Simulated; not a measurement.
input.yaml

```yaml
crystal:
  lattice:
    - [2.8422058598, 0.0, 0.0]
    - [-1.4211029299, 2.4614224773, 0.0]
    - [0.0, 0.0, 5.0440556825]
  atoms:
    - { symbol: W, position: [0.3333333333, 0.6666666667, 0.25] }
    - { symbol: W, position: [0.6666666667, 0.3333333333, 0.75] }
hamiltonian:
  xc: lda
  pseudopotentials:
    kind: paw
    paw:
      W: "pseudopotentials/W.paw"
basis:
  ecutwfc: 420
  fft_grid_basis: typed
kpoints:
  mp_grid: { grid: [15, 15, 8], shift: [0, 0, 0] }
magnetization:
  spin_polarized: false
scf:
  occupations: { method: fermi_dirac, width: 0.1 }
  lower_state_search: "off"
output:
  stress: true
```

Output

```
Warning: the record states the generating functional pbe (its physics header spells it `PBE`), which answers neither for hamiltonian.xc's functional nor for the lda family's — results may be inconsistent (PPs are generated against a specific XC)
Engine: dft, aarch64-unknown-linux-gnu
Pseudopotentials: kind: paw
Pseudopotential: W, paw, valence charge 14, recommended cutoff 420 eV (normal) 
Functional definition: SPW92
  exchange = slater_x
  correlation = pw_c
Crystal: 2 atoms, lattice volume = 35.288 Å³
Basis set: ecut = 420 eV, 701 PW (Γ)
Bands: 18, of which v1, the nominal top of the filled ones, is band 14 counted from 1 (13 counted from 0)
Symmetry: 24 space group operations
Space group: P63/mmc (ITA 194), of the structure as read, at distance tolerance 3.3e-5 Å
k-points: 135 of 1800
Non-local potential: W, projectors of the file, l = 0: 3, l = 1: 2, l = 2: 2, l = 3: 1
PAW form: soft (Blöchl's): semilocal exchange-correlation on the pseudo side does not see the compensation charge
PAW frozen core: W, regenerated for the run's functional, and the local potential with it (the file was generated under x = pbe(κ = 0.804, μ = 0.2195149727645171), c = pbe(β = 0.06672455060314922))
PAW one-centre angular grid: W, 590 points (default); XC on 64 Gauss nodes
Initial density: superposition of atomic densities (neutral atoms: chi_scale 0, normalization atom), corrected by the library's trained network
Initial wavefunctions: pseudopotential atomic-orbital guess
Functional: x = slater, c = lda
SCF iter   1: F=—  HF=-20258.342907 eV  |F-HF|=—  |Δ(HF+E_count)|=         —  Δρ=8.29e-3  dr2=2.25e-2  ethr=1.77e-3  ⟨swp⟩=5.0  Hψ=10169  notcnv=0
SCF iter   2: F=—  HF=-20258.339073 eV  |F-HF|=—  |Δ(HF+E_count)|=   3.83e-3  Δρ=5.25e-3  dr2=9.33e-3  ethr=8.03e-5  ⟨swp⟩=1.0  Hψ=3510  notcnv=0
SCF iter   3: F=—  HF=-20258.336199 eV  |F-HF|=—  |Δ(HF+E_count)|=   2.87e-3  Δρ=5.80e-4  dr2=8.84e-5  ethr=3.33e-5  ⟨swp⟩=2.0  Hψ=3264  notcnv=0
SCF iter   4: F=—  HF=-20258.336179 eV  |F-HF|=—  |Δ(HF+E_count)|=   1.98e-5  Δρ=1.52e-4  dr2=7.52e-6  ethr=3.16e-7  ⟨swp⟩=2.0  Hψ=4082  notcnv=0
SCF iter   5: F=—  HF=-20258.336177 eV  |F-HF|=—  |Δ(HF+E_count)|=   1.96e-6  Δρ=3.45e-5  dr2=2.55e-7  ethr=2.69e-8  ⟨swp⟩=2.1  Hψ=3314  notcnv=0
SCF iter   6: F=-20258.336177 eV  HF=-20258.336177 eV  |F-HF|=2.91e-10  |Δ(HF+E_count)|=   1.51e-8  Δρ=2.96e-6  dr2=1.86e-9  ethr=3.57e-10  ⟨swp⟩=4.3  Hψ=7798  notcnv=0
SCF 1 converged in 6 iterations: F = -20258.336177 eV  dr2 = 1.86e-9
SCF converged after 6 iterations
Free energy (F): -20258.336177 eV
Harris-Foulkes:  -20258.336177 eV  (|F-HF|=2.91e-10)
Internal energy: -20258.259843 eV  (E = F + TS)
E sigma→0 (E₀):  -20258.298010 eV
Entropy (-TS):   -0.076334 eV (-38.167 meV/atom)
Fermi energy:    19.295196 eV
--- Per-component energies (eV) ---
  E_band       = -240.868963
  E_kinetic    = 892.515967
  E_local      = -1368.952993  (includes V_loc(G=0)·N_el)
  E_nonlocal   = 12.715455
  E_hartree    = 477.833454
  E_xc         = -526.466019
  E_vxc        = -473.266334  (∫ρ·V_xc dr)
  E_paw        = -16618.581841  (= ΣΔE_a)
  E_vpaw       = -259.547732  (= ΣTr[D̂ρ^β])
  E_aug_tail   = -0.000127  (compensation charges beyond the density's cutoff)
  E_ewald      = -3127.890046
  E_core_change = 0.566306  (= ΣΔE_core)
  E_smearing   = -0.076334  (= −TS)
  E_closure    = -0.000000  (closes the sum)
  Σ components = -20258.336177   (vs F -20258.336177, Δ=0.00e0)
--- Stress (GPa, compression-positive) ---
      -29.572148       0.000000       0.000000
        0.000000     -29.572148       0.000000
        0.000000       0.000000     -24.605203
  P = ⅓ Tr σ = -27.9165 GPa (-279.165 kbar)
```

The run behind this (2 atoms in its input) took 2 s (wall time) on 2 threads (processor not recorded). The program was a development build.
